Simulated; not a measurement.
## From formation energies to a reaction energy: ZnCdS2

Computed with DFT PBE, scalar-relativistic, plane waves, PAW. All cells share a 420 eV cutoff and Γ-centred k meshes spaced at most about 0.3 Å⁻¹ (2π included). No spin polarisation.

Formation energies are uncorrected and refer to the elements' standard structures at the same level.

All energies are static (0 K, no zero-point motion). The reference form of S is held partly by dispersion forces, which this level lacks.

A trial structure of ZnCdS2 (reached from: Zn and Cd ordered on zinc blende sites; relaxed: space group R3m (No. 160), a = 4.008 Å, c = 19.841 Å) has a formation energy of -0.710 eV/atom. At its composition the lowest mixture among the elements and 10 reference phases computed alike (others may be missing) consists of these:

| phase | source | ΔE_f (eV/atom) |
| --- | --- | --- |
| CdS (P6_3mc) | COD | -0.660 |
| ZnS (F-43m) | COD | -0.822 |

Task: Write the balanced decomposition and find its energy per atom, per formula unit and per mole of formula units.

Result: Balancing Zn, Cd and S gives ZnCdS2 → CdS + ZnS. The left side holds 4 atoms, and the products take 2/4 (CdS) and 2/4 (ZnS) of them. The mixture therefore lies at 2/4 × (-0.660) + 2/4 × (-0.822) = -0.741 eV/atom. The reaction energy is -0.741 − (-0.710) = -0.031 eV/atom. Times 4 atoms that is -0.124 eV per ZnCdS2, and times 96.485 it is -12 kJ per mole of ZnCdS2. Decomposition is downhill, so the trial structure is unstable against this mixture.
